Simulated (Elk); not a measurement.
# Eigenvalues along a path: HfC (Fm-3m)

```
cell (Å)
  0.0000 2.1154 2.1154
  2.1154 0.0000 2.1154
  2.1154 2.1154 0.0000
atom  nuclear charge  fractional position
  1  72.00  0.0000 0.0000 0.0000
  2  6.00  0.5000 0.5000 0.5000
```

The cell is a prototype at a set volume, not relaxed; it needn't be the stable phase.

Level of theory: DFT with PBE, scalar-relativistic, in Elk 11.2.3 (with local patches); a Γ-centred 12×12×12 k mesh, Fermi–Dirac smearing of 0.027 eV, R·Kmax = 7.5, lmax = 8, sphere radii Hf 1.90, C 1.90 bohr, no spin polarisation. all-electron APW+lo with Dirac cores.

Spin–orbit coupling is left out of the bands (the Dirac cores keep it), which matters for the heavy atoms. Elk's basis wasn't converged run by run.

Path points, in fractions of the reciprocal vectors: Γ (0.000, 0.000, 0.000), X (0.500, 0.000, 0.500), U (0.625, 0.250, 0.625), K (0.375, 0.375, 0.750), L (0.500, 0.500, 0.500), W (0.500, 0.250, 0.750). The distance column jumps between branches of the path. Levels in eV from the Fermi level; bands 5 to 20, counted from the lowest band of the run. The gap is zero.

```
# k(1/Å) point b5 b6 b7 b8 b9 b10 b11 b12 b13 b14 b15 b16 b17 b18 b19 b20
0.000 Γ -13.89 -10.12 -10.12 -10.12 -10.05 -9.87 -9.87 -9.87 1.13 1.13 1.13 1.15 1.15 1.15 4.16 4.16
0.141 - -13.77 -10.11 -10.11 -10.11 -10.05 -9.87 -9.87 -9.87 0.26 0.47 0.47 0.96 1.97 1.97 4.21 5.09
0.283 - -13.42 -10.12 -10.10 -10.10 -10.03 -9.88 -9.88 -9.88 -1.24 -0.02 -0.02 0.53 2.95 2.95 4.36 6.63
0.424 - -12.91 -10.11 -10.08 -10.08 -10.01 -9.89 -9.89 -9.89 -2.66 -0.35 -0.35 -0.06 4.05 4.05 4.61 7.97
0.566 - -12.34 -10.05 -10.05 -10.05 -10.01 -9.90 -9.90 -9.89 -3.81 -0.71 -0.52 -0.52 4.94 5.22 5.22 8.95
0.707 - -11.88 -10.04 -10.04 -9.99 -9.97 -9.92 -9.92 -9.91 -4.53 -1.35 -0.54 -0.54 5.33 6.38 6.38 9.74
0.849 - -11.66 -10.02 -10.02 -9.97 -9.93 -9.93 -9.92 -9.89 -4.69 -1.93 -0.45 -0.45 5.75 7.44 7.44 10.47
0.990 - -11.69 -10.01 -10.01 -9.94 -9.93 -9.93 -9.93 -9.85 -4.27 -2.42 -0.26 -0.26 6.18 8.25 8.25 11.22
1.132 - -11.85 -10.01 -10.01 -9.95 -9.93 -9.93 -9.92 -9.88 -3.50 -2.80 -0.05 -0.05 6.57 8.73 8.73 12.00
1.273 - -12.02 -10.01 -10.01 -9.95 -9.93 -9.93 -9.92 -9.91 -3.06 -2.68 0.15 0.15 6.87 8.91 8.91 12.77
1.414 - -12.12 -10.01 -10.01 -9.94 -9.93 -9.91 -9.91 -9.88 -3.19 -2.15 0.27 0.27 7.04 8.96 8.96 12.97
1.485 X -12.14 -10.01 -10.01 -9.96 -9.94 -9.91 -9.91 -9.88 -3.21 -2.08 0.29 0.29 7.05 8.95 8.95 12.87
1.551 - -12.12 -10.01 -10.01 -9.94 -9.94 -9.91 -9.90 -9.88 -3.21 -2.09 0.22 0.29 7.16 8.93 8.94 12.89
1.682 - -11.97 -10.02 -10.01 -9.94 -9.94 -9.91 -9.89 -9.88 -3.28 -2.17 -0.28 0.34 7.89 8.72 8.78 12.92
1.813 - -11.70 -10.03 -10.00 -9.95 -9.94 -9.91 -9.89 -9.87 -3.51 -2.33 -1.02 0.61 8.32 8.49 9.11 12.69
1.945 - -11.36 -10.04 -9.98 -9.95 -9.95 -9.92 -9.89 -9.80 -3.98 -2.54 -1.81 1.23 7.75 8.09 10.60 12.24
2.010 U -11.19 -10.04 -9.97 -9.95 -9.95 -9.92 -9.89 -9.74 -4.28 -2.64 -2.18 1.68 7.43 7.86 11.38 11.96
2.920 K -11.19 -10.04 -9.97 -9.95 -9.95 -9.92 -9.89 -9.74 -4.28 -2.64 -2.18 1.68 7.43 7.86 11.38 11.96
3.063 - -10.86 -10.03 -9.96 -9.96 -9.94 -9.91 -9.88 -9.51 -5.04 -2.90 -2.86 2.95 6.64 7.31 11.28 13.09
3.206 - -10.67 -10.01 -9.96 -9.95 -9.95 -9.90 -9.90 -9.20 -5.74 -3.43 -3.02 4.48 5.80 6.70 10.54 14.55
3.349 - -10.61 -10.00 -9.98 -9.95 -9.95 -9.91 -9.90 -9.06 -6.10 -3.74 -3.08 4.96 6.05 6.06 9.77 13.59
3.492 - -10.66 -10.00 -9.99 -9.96 -9.94 -9.94 -9.89 -9.34 -5.86 -3.80 -3.01 4.15 5.43 7.07 9.07 12.35
3.636 - -10.91 -10.01 -9.98 -9.98 -9.96 -9.93 -9.89 -9.75 -5.15 -3.62 -2.79 3.40 4.81 6.78 8.37 12.28
3.779 - -11.48 -10.03 -10.03 -10.02 -9.98 -9.93 -9.92 -9.89 -4.21 -3.19 -2.41 2.74 4.22 5.67 7.58 12.19
3.922 - -12.18 -10.09 -10.05 -10.05 -10.00 -9.92 -9.90 -9.88 -3.13 -2.52 -1.88 2.17 3.65 4.44 6.79 10.30
4.065 - -12.86 -10.11 -10.08 -10.07 -10.03 -9.90 -9.89 -9.88 -1.99 -1.63 -1.21 1.72 3.09 3.35 6.00 8.38
4.208 - -13.41 -10.11 -10.10 -10.08 -10.03 -9.89 -9.87 -9.87 -0.84 -0.58 -0.45 1.39 2.48 2.50 5.19 6.54
4.352 - -13.77 -10.12 -10.11 -10.11 -10.05 -9.88 -9.87 -9.87 0.25 0.35 0.52 1.19 1.80 1.86 4.48 4.95
4.495 Γ -13.89 -10.12 -10.12 -10.12 -10.05 -9.87 -9.87 -9.87 1.13 1.13 1.13 1.15 1.15 1.15 4.16 4.16
4.630 - -13.78 -10.12 -10.11 -10.11 -10.05 -9.87 -9.87 -9.87 0.23 0.52 0.52 1.44 1.44 1.88 4.68 4.68
4.766 - -13.46 -10.12 -10.09 -10.09 -10.05 -9.88 -9.88 -9.87 -0.78 -0.37 -0.37 1.77 1.77 2.43 5.84 5.84
4.901 - -12.95 -10.12 -10.06 -10.06 -10.02 -9.89 -9.89 -9.85 -1.83 -1.28 -1.28 2.26 2.26 2.86 7.25 7.25
5.036 - -12.32 -10.11 -10.05 -10.05 -10.01 -9.92 -9.92 -9.87 -2.86 -2.12 -2.12 2.90 2.90 3.26 8.77 8.77
5.172 - -11.63 -10.07 -10.02 -10.02 -9.99 -9.93 -9.93 -9.87 -3.86 -2.86 -2.86 3.69 3.69 3.72 10.32 10.32
5.307 - -10.98 -9.99 -9.99 -9.97 -9.94 -9.94 -9.93 -9.87 -4.80 -3.46 -3.46 4.31 4.56 4.56 11.83 11.83
5.442 - -10.61 -9.99 -9.99 -9.97 -9.94 -9.94 -9.87 -9.54 -5.68 -3.93 -3.93 5.06 5.45 5.45 11.05 13.21
5.578 - -10.48 -9.98 -9.98 -9.95 -9.91 -9.91 -9.87 -8.86 -6.52 -4.25 -4.25 6.01 6.24 6.24 9.84 14.36
5.713 - -10.45 -9.99 -9.99 -9.94 -9.90 -9.90 -9.87 -8.11 -7.32 -4.41 -4.41 6.72 6.72 7.10 8.56 15.15
5.781 L -10.45 -9.99 -9.99 -9.94 -9.90 -9.90 -9.87 -7.78 -7.66 -4.43 -4.43 6.78 6.78 7.46 8.17 15.29
5.851 - -10.45 -9.99 -9.99 -9.94 -9.90 -9.90 -9.87 -7.74 -7.71 -4.41 -4.39 6.61 6.78 7.43 8.39 15.23
5.991 - -10.45 -9.98 -9.98 -9.93 -9.90 -9.89 -9.88 -8.04 -7.46 -4.26 -4.09 5.87 6.60 7.31 9.44 14.85
6.131 - -10.50 -9.99 -9.97 -9.92 -9.91 -9.90 -9.90 -8.51 -6.96 -3.96 -3.70 5.20 6.03 7.45 10.69 14.23
6.271 - -10.58 -10.00 -9.97 -9.93 -9.93 -9.91 -9.89 -8.96 -6.30 -3.57 -3.36 4.74 5.32 7.76 11.81 13.37
6.411 - -10.71 -10.01 -9.97 -9.95 -9.93 -9.92 -9.88 -9.31 -5.57 -3.18 -3.14 4.48 4.73 8.16 12.28 12.35
6.551 - -10.85 -10.02 -9.97 -9.96 -9.94 -9.92 -9.88 -9.52 -4.84 -3.03 -2.91 4.39 4.39 8.56 11.32 12.17
6.691 - -10.97 -10.03 -9.97 -9.97 -9.94 -9.93 -9.88 -9.62 -4.22 -2.99 -2.90 4.34 4.37 8.87 10.52 12.00
6.831 W -11.01 -10.02 -9.93 -9.93 -9.92 -9.92 -9.86 -9.64 -3.92 -2.98 -2.98 4.38 4.38 9.00 10.21 11.93
6.966 - -11.11 -10.03 -9.99 -9.95 -9.94 -9.91 -9.89 -9.70 -3.62 -3.14 -2.78 3.22 5.58 8.98 10.00 12.08
7.101 - -11.37 -10.03 -10.00 -9.96 -9.94 -9.91 -9.89 -9.79 -3.23 -2.82 -2.56 2.18 6.74 8.97 9.48 12.41
7.236 - -11.69 -10.02 -10.01 -9.96 -9.94 -9.91 -9.89 -9.87 -3.26 -2.35 -1.73 1.31 7.76 8.73 8.97 12.74
7.371 - -11.96 -10.02 -10.02 -9.96 -9.94 -9.91 -9.91 -9.89 -3.24 -2.18 -0.62 0.67 7.84 8.51 8.96 12.94
7.506 - -12.12 -10.01 -10.01 -9.95 -9.94 -9.91 -9.90 -9.88 -3.21 -2.09 0.17 0.33 7.16 8.91 8.95 12.90
7.574 X -12.14 -10.01 -10.01 -9.96 -9.94 -9.91 -9.91 -9.88 -3.21 -2.08 0.29 0.29 7.05 8.95 8.95 12.87
```

Run time: the Elk run behind this (2 atoms in its input) took 33 s on one thread of Arm Neoverse V1. The command was `OMP_NUM_THREADS=1 elk`. The host was shared with other jobs, which can slow a run.
